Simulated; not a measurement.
This CoW₅ structure is the end of a relaxation. The cell was found from a structure generator's guess, not taken from experiment.

These are results of an electronic-structure code, DFT PBE, scalar-relativistic, plane waves, PAW, not measurements. Cutoff 420 eV, Γ-centred mesh, Gaussian smearing, no spin polarisation.

```
Co W
1.0
     2.68355    0.00000    0.00000
     0.00000    2.68355    0.00000
     0.00000    0.00000   12.80154
Co W
1 5
Direct
  0.50000 0.50000 0.50000
  0.00000 0.00000 0.64179
  0.50000 0.50000 0.81990
  0.00000 0.00000 0.00000
  0.50000 0.50000 0.18010
  0.00000 0.00000 0.35821
```

Formation energies are uncorrected and refer to the elements' standard structures at the same level.

Question: What space group does it have?

Answer: P4/mmm (No. 123), with Co and W ordered on fcc sites. Conventional cell: a = 2.684 Å, c = 12.802 Å. Around Co lie 8 W at 2.63 Å and 4 Co at 2.68 Å; around W on a site of symmetry 4mm lie 4 Co at 2.63 Å, 4 W at 2.68 Å and 4 W at 2.97 Å; around W on a second site of symmetry 4mm lie 4 W at 2.68 Å and 8 W at 2.97–2.99 Å; around W on a site of symmetry 4/mmm lie 4 W at 2.68 Å and 8 W at 2.99 Å.

Question: What is its formation energy per atom?

Answer: +0.24 eV/atom. A positive value: parting into the elements would lower its energy.

Question: Is it a metal?

Answer: Yes, bands cross the Fermi level on the 14×14×4 mesh.

The last run used a 14×14×4 mesh (in the run's order of axes) for its 6-atom cell and Gaussian smearing of 0.10 eV. Spin–orbit coupling, which can matter for W, is left out. Trial moments died out on the coarse mesh, so the last step has no spin; another magnetic start might hold. A structure relaxed within its symmetry needn't be a true minimum. Another cell of CoW5 relaxed alike but with spin, in P4/mmm, lies 106 meV/atom lower, so this cell isn't the stable form at this level.

Wall-clock times with 6 atoms in the input, where recorded: PBE single point, 82 s; PBE cell relaxation (3 runs), 6.5 to 13 min each. They ran on one thread of Intel Xeon at 2.5 GHz (Skylake/Cascade Lake). Launch command: `dft run input.yaml --threads 1 --pin off --max-ram 2560MiB --backend cpu --events-out ev --progress --plain --runs-dir out`. This isn't a like-for-like benchmark. The hosts were shared with other jobs. The program was a development build.
